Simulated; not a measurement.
**Calculated with an electronic-structure code: Ta3Pb, settings compared**

The command:

```bash
dft run input.yaml --threads 1 --pin off --max-ram 2560MiB --backend cpu --events-out ev --progress --plain --runs-dir out
```

The input file (plane waves):

```yaml
crystal:
  lattice:
    - [5.331556, 0.0, 0.0]
    - [0.0, 5.331556, 0.0]
    - [0.0, 0.0, 5.331556]
  atoms:
    - { symbol: Pb, position: [0.0, 0.0, 0.0] }
    - { symbol: Pb, position: [0.5, 0.5, 0.5] }
    - { symbol: Ta, position: [0.25, 0.0, 0.5] }
    - { symbol: Ta, position: [0.5, 0.75, 0.0] }
    - { symbol: Ta, position: [0.75, 0.0, 0.5] }
    - { symbol: Ta, position: [0.5, 0.25, 0.0] }
    - { symbol: Ta, position: [0.0, 0.5, 0.75] }
    - { symbol: Ta, position: [0.0, 0.5, 0.25] }
  symmetry: { tolerance: 0.0003 }
kpoints:
  mp_grid: { grid: [4, 4, 4], shift: [0, 0, 0] }
magnetization:
  spin_polarized: false
scf:
  occupations: { method: fermi_dirac }
hamiltonian:
  pseudopotentials: { kind: paw }
  xc: pbe
basis:
  ecutwfc: 420
output:
  forces: true
  stress: true
  eigenvalues: true
  write_density: true
  write_potential: true
  elf: true
  volumetric_format: npy
```

Origin of the cell: a known structure type with other elements, at an estimated volume, so it need not be a known compound.

The smearing width isn't typed, so it takes its default of 0.1 eV.

Output of this run (shortened):

```
Pseudopotentials: kind: paw
Pseudopotential: Pb, paw, valence charge 14, recommended cutoff 420 eV (normal), Pb.paw
Pseudopotential: Ta, paw, valence charge 13, recommended cutoff 420 eV (normal), Ta.paw
Functional definition: PBE
  exchange = pbe_x(kappa = kappa, mu = beta*pi^2/3)
  correlation = pbe_c(beta = beta)
Crystal: 8 atoms, lattice volume = 151.552 Å³
Basis set: ecut = 420 eV, 2945 PW (Γ), exchange–correlation on 72×72×72 points (8 copies of the dense FFT grid, shifted against one another)
Bands: 64, of which v1, the nominal top of the filled ones, is band 53 counted from 1 (52 counted from 0)
Symmetry: 48 space group operations
Space group: Pm-3n (ITA 223), of the structure as read, at distance tolerance 1.6e-3 Å
k-points: 10 of 64
[… 4 lines left out …]
Initial density: superposition of atomic densities (neutral atoms: chi_scale 0, normalization atom), corrected by the library's trained network
Functional: x = pbe(κ = 0.804, μ = 0.219515), c = pbe(β = 0.066725)
SCF iter   1: F=—  HF=-83404.163941 eV  Δρ=6.13e-3  dr2=6.43e-2
SCF iter   2: F=—  HF=-83404.150808 eV  Δρ=3.66e-3  dr2=2.31e-2  defer=2
SCF iter   3: F=—  HF=-83404.143178 eV  Δρ=3.78e-4  dr2=1.67e-4  defer=2
SCF iter   4: F=—  HF=-83404.143180 eV  Δρ=7.75e-5  dr2=1.12e-5  defer=2
SCF iter   5: F=—  HF=-83404.143207 eV  Δρ=1.45e-5  dr2=5.87e-7  defer=2
SCF iter   6: F=-83404.143207 eV  HF=-83404.143207 eV  Δρ=2.76e-6  dr2=1.77e-8
SCF 1 converged in 6 iterations: F = -83404.143207 eV  dr2 = 1.77e-8
SCF converged after 6 iterations
Free energy (F): -83404.143207 eV
Harris-Foulkes:  -83404.143207 eV  (|F-HF|=1.10e-8)
Internal energy: -83403.903931 eV  (E = F + TS)
E sigma→0 (E₀):  -83404.023569 eV
Entropy (-TS):   -0.239276 eV (-29.910 meV/atom)
Fermi energy:    18.213078 eV
--- Per-component energies (eV) ---
  E_band       = -562.777826
  E_kinetic    = 2790.181457
  E_local      = -4897.056865  (includes V_loc(G=0)·N_el)
  E_nonlocal   = 789.595628
  E_hartree    = 1809.295667
  E_xc         = -1751.670780
  E_vxc        = -1489.979280  (∫ρ·V_xc dr)
  E_paw        = -71207.058492  (= ΣΔE_a)
  E_vpaw       = -1374.110867  (= ΣTr[D̂ρ^β])
  E_aug_tail   = 0.001137  (compensation charges beyond the density's cutoff)
  E_ewald      = -10937.191682
  E_smearing   = -0.239276  (= −TS)
  Σ components = -83404.143207   (vs F -83404.143207, Δ=0.00e0)
--- Forces (eV/Å), atoms counted from 1 ---
  atom   1  Pb     0.000000    -0.000000    -0.000000
  atom   2  Pb     0.000000     0.000000     0.000000
  atom   3  Ta     0.000000    -0.000000     0.000000
  atom   4  Ta     0.000000     0.000000    -0.000000
  atom   5  Ta    -0.000000     0.000000     0.000000
  atom   6  Ta    -0.000000    -0.000000     0.000000
  atom   7  Ta     0.000000    -0.000000    -0.000000
  atom   8  Ta     0.000000     0.000000    -0.000000
  max |Σ_I F_I| component: 1.73e-18 eV/Å
--- Stress (GPa, compression-positive) ---
        4.057549      -0.000000       0.000000
        0.000000       4.057549       0.000000
        0.000000       0.000000       4.057549
  P = ⅓ Tr σ = 4.0575 GPa (40.575 kbar)
```

The same input was run again with these changes:

1. `hamiltonian.hubbard` default → { sites: [{ species: Ta, l: d, u_eff: 6.0 }], double_counting: fll }; `scf.mixing.preconditioner` default → resta
2. `accuracy` default → low
3. `basis.xc_grid` default → 3; `hamiltonian.hubbard` default → { sites: [{ species: Ta, l: d, u_eff: 4.0 }], double_counting: amf }
4. `kpoints.mp_grid.grid` [4, 4, 4] → [1, 1, 1]; `scf.max_iter` default → 50

```
 run        end  SCF iterations  P (GPa)  max force component (eV/Å)  moment (μB)  ΔE(σ→0) (meV/atom)
base  converged               6     4.06                       0.000            –                   0
   1  converged              11    10.85                       0.000            –                   –
   2  converged               6     4.06                       0.000            –                0.00
   3  converged               9     5.28                       0.000            –                   –
   4  converged               6   -10.74                       0.000            –            -1088.88
```

Energies are compared only where functional, datasets, charge and starting cell are the same.

Not properties of the system: run 4 (one k-point for a small cell).

Caveats of the base run: no moments, though an odd count or open d shells may carry them; no spin-orbit coupling, though heavy elements are present.

Run 4: the k mesh is coarse if the cell is a metal.

The base run ran for 3.2 s on 1 thread of Intel(R) Xeon(R) 6975P-C (Granite Rapids) (shared host), peak memory 0.48 GiB, from the program's own first density.
